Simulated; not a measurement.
All numbers below come from DFT PBE, scalar-relativistic, plane waves, PAW. All cells share a 420 eV cutoff and Γ-centred k meshes spaced at most about 0.3 Å⁻¹ (2π included). No spin polarisation.

All energies are static (0 K, no zero-point motion).

Two relaxed structures of BeCd3Te4:

A.

Space group Pmm2 (No. 25). a = 4.472 Å, b = 9.005 Å, c = 6.428 Å, α = 90.00°, β = 90.00°, γ = 90.00°
```
atom  site  symmetry       x       y       z
  Be    1d       mm2  0.5000  0.5000  0.5084
  Cd    2g       m..  0.0000  0.2710  0.0016
  Cd    1c       mm2  0.5000  0.0000  0.4982
  Te    2h       m..  0.5000  0.2757  0.7273
  Te    1a       mm2  0.0000  0.0000  0.2283
  Te    1b       mm2  0.0000  0.5000  0.3073
```

B.

Space group I-42m (No. 121). a = 6.379 Å, b = 6.379 Å, c = 12.680 Å, α = 90.00°, β = 90.00°, γ = 90.00°
```csv
atom,site,symmetry,x,y,z
Be,2a,-42m,0.0000,0.0000,0.0000
Cd,4d,-4..,0.5000,0.0000,0.2500
Cd,2b,-42m,0.5000,0.5000,0.0000
Te,8i,..m,0.2766,0.2766,0.3861
```

Question: Which form is favoured at zero pressure, and by what margin per atom?

Answer: B is lower, by 16 meV/atom. A has Be and Cd ordered on zinc blende sites, space group Pmm2 (No. 25), 32.4 Å³/atom and a gap of 0.96 eV on its mesh; B has Be and Cd ordered on zinc blende sites, space group I-42m (No. 121), 32.2 Å³/atom and a gap of 1.07 eV. In A, around Be lie 4 Te at 2.46–2.58 Å; Cd on a site of symmetry m is surrounded by 4 Te at 2.84–2.85 Å; Te on a site of symmetry m is surrounded by 1 Be at 2.46 Å and 3 Cd at 2.85–2.89 Å; 3 more sites not described. In B, Be has 4 Te at 2.48 Å; Cd on a site of symmetry -4 has 4 Te at 2.85 Å; around Te lie 1 Be at 2.48 Å and 3 Cd at 2.85–2.88 Å; 1 more site not described. Both come from invented guesses.

These runs have no spin–orbit coupling, which can matter for Te. Kohn–Sham gaps at this level usually fall short of measured ones. The missing spin–orbit coupling can work the other way here. Cells relaxed within their symmetry can be saddle points.
